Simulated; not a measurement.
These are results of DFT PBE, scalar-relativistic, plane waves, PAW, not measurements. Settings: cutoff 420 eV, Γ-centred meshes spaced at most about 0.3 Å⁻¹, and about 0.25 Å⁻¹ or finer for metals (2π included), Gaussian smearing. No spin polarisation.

Temperature and zero-point effects are left out.

Two relaxed structures of BeSeS3:

A.

```
Be Se S
1.0
     4.33277    0.00000    0.00000
     0.00000    4.33277    0.00000
     0.00000    0.00000    4.33277
Be Se S
1 1 3
Direct
  0.50000 0.50000 0.50000
  0.00000 0.00000 0.00000
  0.50000 0.50000 0.00000
  0.00000 0.50000 0.50000
  0.50000 0.00000 0.50000
```

B.

```
Be Se S
1.0
     3.29969    1.90508    3.86492
    -3.29969    1.90508    3.86492
     0.00000   -3.81015    3.86492
Be Se S
1 1 3
Cartesian
  0.0000 0.0000 9.6463
  0.0000 0.0000 6.0727
  -1.6774 -0.9684 4.9481
  0.0000 1.9369 4.9481
  1.6774 -0.9684 4.9481
```

Question: Which is lower in energy, and by how much?

Answer: B is lower, by 0.35 eV/atom. A has the cubic perovskite type, space group Pm-3m (No. 221), 16.3 Å³/atom and no gap on its mesh; B has space group R3m (No. 160), 29.2 Å³/atom and no gap. Counting S atoms around Be and Se (those within 1.25 times the shortest such distance or 1.15 times the sum of covalent radii; the shortest distance is added where it is long for a bond), A has Be 6, Se 12 from 3.1 Å and B has Be 3, Se 3. Even the lower one lies +0.13 eV/atom against the reference forms of the elements (uncorrected), so neither is stable at this level. Both come from invented guesses. The lowest form computed isn't among them: it has space group Amm2 (No. 38), 31.0 Å³/atom and lies 28 meV/atom below the best shown.

Weakly bound directions are ill-defined at this level, which has no dispersion term (R3m), and this can change margins and order among such cells. The zero gap of Pm-3m, R3m may come from the functional, which often closes small gaps. Cells relaxed within their symmetry can be saddle points. Some candidate types were left out of the draw beforehand, so a known form may be missing.
